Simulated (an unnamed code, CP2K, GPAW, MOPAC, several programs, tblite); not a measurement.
Many methods on one cell: MgZnTe2 (ordering on zincblende)

MgZnTe2, ordered on the zincblende lattice (P-4m2) with 4 atoms a cell, relaxed with r2SCAN in the unnamed code, was computed with several methods. It is tetragonal, P-4m2 (No. 115); a = 4.433 Å, c = 6.342 Å in the conventional setting, 31.15 Å³ an atom. Mg has 4 Te at 2.78 Å; Te has 2 Zn at 2.67 Å and 2 Mg at 2.78 Å; Zn has 4 Te at 2.67 Å. All values are calculated for a non-magnetic cell, which may be hypothetical.

```
Mg Te Zn
1.0
     4.43271    0.00000    0.00000
     0.00000    4.43271    0.00000
     0.00000    0.00000    6.34199
Mg Te Zn
1 2 1
Direct
  0.00000 0.00000 0.00000
  0.00000 0.50000 0.26494
  0.50000 0.00000 0.73506
  0.50000 0.50000 0.50000
```

Gaps and times are for a single point on this cell; volume and bulk modulus come from each method's own relaxation or energy curve at fixed shape, which is too stiff where a cell has free coordinates or axes. Times are rough, from shared hosts (Arm Neoverse V2), and each method has its own mesh and cell size. A double dagger marks a value from a curve with shape and coordinates held. A star marks a curve whose lowest point is an end point. PM6 (MOPAC), PM7 (MOPAC), GFN1-xTB (tblite), GFN2-xTB (tblite) treat a cluster of cells at its zone centre, which samples few k points: where these miss a band edge, the gap comes out too large for that reason alone. Gaps from k meshes are read at a limited set of points (mesh, symmetry points, PBE's band edges), so each method's own least gap may be somewhat smaller. xTB and the PM methods were fitted mostly to molecules, and can miss a solid's gap by electronvolts. Minimal bases can be far off for gaps. GLLB-SC's gap includes the derivative discontinuity. d marks a direct gap, i an indirect one (no mark: not told apart), a dash a value that wasn't computed or didn't pass its checks.

```json
{"method": "PM7 (MOPAC)", "kind": "semi-empirical", "gap (eV)": "10.09", "own volume (Å³/atom)": "–", "bulk modulus (GPa)": "–", "atoms computed": "32", "processor time": "–"}
{"method": "PM6 (MOPAC)", "kind": "semi-empirical", "gap (eV)": "6.86", "own volume (Å³/atom)": "–", "bulk modulus (GPa)": "–", "atoms computed": "32", "processor time": "–"}
{"method": "GFN1-xTB (tblite)", "kind": "tight binding", "gap (eV)": "0.95", "own volume (Å³/atom)": "31.51‡", "bulk modulus (GPa)": "45‡", "atoms computed": "32", "processor time": "–"}
{"method": "light PBE (260 eV and a coarse mesh)", "kind": "light plane-wave", "gap (eV)": "1.54 d", "own volume (Å³/atom)": "–", "bulk modulus (GPa)": "–", "atoms computed": "4", "processor time": "1.8 s"}
{"method": "GFN2-xTB (tblite)", "kind": "tight binding", "gap (eV)": "1.64", "own volume (Å³/atom)": "34.13*‡", "bulk modulus (GPa)": "34*‡", "atoms computed": "32", "processor time": "–"}
{"method": "PBE/SZV (CP2K)", "kind": "small basis", "gap (eV)": "1.57 d", "own volume (Å³/atom)": "34.22*‡", "bulk modulus (GPa)": "28*‡", "atoms computed": "4", "processor time": "–"}
{"method": "PBE", "kind": "semilocal", "gap (eV)": "1.57 d", "own volume (Å³/atom)": "31.98", "bulk modulus (GPa)": "38‡", "atoms computed": "4", "processor time": "14 s"}
{"method": "PBE/single zeta (GPAW)", "kind": "small basis", "gap (eV)": "1.60 d", "own volume (Å³/atom)": "–", "bulk modulus (GPa)": "–", "atoms computed": "4", "processor time": "–"}
{"method": "PBE/DZVP (CP2K)", "kind": "small basis", "gap (eV)": "1.58 d", "own volume (Å³/atom)": "32.59‡", "bulk modulus (GPa)": "33‡", "atoms computed": "4", "processor time": "–"}
{"method": "r2SCAN", "kind": "semilocal", "gap (eV)": "2.10 d", "own volume (Å³/atom)": "31.15", "bulk modulus (GPa)": "43‡", "atoms computed": "4", "processor time": "34 s"}
{"method": "GLLB-SC (GPAW)", "kind": "model potential", "gap (eV)": "2.63", "own volume (Å³/atom)": "–", "bulk modulus (GPa)": "–", "atoms computed": "4", "processor time": "–"}
```

Against r2SCAN (2.10 eV) and with closed or daggered gaps left aside, the nearest gap at the points sampled is that of GFN2-xTB (tblite) (-0.46 eV) and the farthest that of PM7 (MOPAC) (+7.99 eV). r2SCAN is only a yardstick of convenience: semilocal gaps usually lie below measured ones, which GLLB-SC and hybrids aim to mend.

Volumes against r2SCAN's: PBE +2.6 %.

No spin-orbit coupling is included; it can move band edges with weight on the heavy atoms by tenths of an eV.
